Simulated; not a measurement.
## What a change of settings does to a run on Li3Sb

The structure comes from a relaxation in the same program, started in the D03 type, and has space group Fm-3m. Whether it is a known phase or the ground state wasn't checked.

First run: DFT, PBE, all-electron PAW with datasets made for the crystal, scalar-relativistic.

Command: `dft run input.yaml --threads 1 --pin off --max-ram 3072MiB --backend cpu --events-out ev --progress --plain --runs-dir out` The run took 12 s on 1 thread of Arm Neoverse V1, on a shared host.

```yaml
crystal:
  lattice:
    - [0.0, 3.2749127912, 3.2749127912]
    - [3.2749127912, 0.0, 3.2749127912]
    - [3.2749127912, 3.2749127912, 0.0]
  atoms:
    - { symbol: Sb, position: [0.0, 0.0, 0.0] }
    - { symbol: Li, position: [0.5, 0.5, 0.5] }
    - { symbol: Li, position: [0.25, 0.25, 0.25] }
    - { symbol: Li, position: [0.75, 0.75, 0.75] }
kpoints:
  mp_grid: { grid: [11, 11, 11] }
  band_path:
    path:
      - [0.0, 0.0, 0.0]
      - [0.5, 0.0, 0.5]
      - [0.625, 0.25, 0.625]
      - [0.375, 0.375, 0.75]
      - [0.0, 0.0, 0.0]
      - [0.5, 0.5, 0.5]
      - [0.5, 0.25, 0.75]
      - [0.5, 0.0, 0.5]
    npoints: 8
scf:
  occupations: { method: fermi_dirac, width: 0.05 }
hamiltonian:
  xc: pbe
  pseudopotentials: { kind: all_electron, datasets: crystal }
output:
  forces: true
  stress: true
  eigenvalues: true
  efg: { contact_densities: true }
```

Result: converged; pressure 0.01 GPa; gap on the k mesh 0.75 eV (the mesh can miss the band edges); 7 SCF iterations.

No spin–orbit coupling, which matters for the heavy atoms here.

The input is then changed:

```diff
@@ -9,4 +9,5 @@
     - { symbol: Li, position: [0.25, 0.25, 0.25] }
     - { symbol: Li, position: [0.75, 0.75, 0.75] }
+  symmetry: { detect: false }
 kpoints:
   mp_grid: { grid: [11, 11, 11] }
@@ -24,6 +25,7 @@
 scf:
   occupations: { method: fermi_dirac, width: 0.05 }
+  mixing: { algorithm: anderson, beta: 0.1 }
 hamiltonian:
-  xc: pbe
+  xc: rpbe
   pseudopotentials: { kind: all_electron, datasets: crystal }
 output:
```

Question: What does the second run give?

Answer: It converged; pressure 1.22 GPa; gap on the k mesh 0.77 eV (the mesh can miss the band edges); 12 SCF iterations.
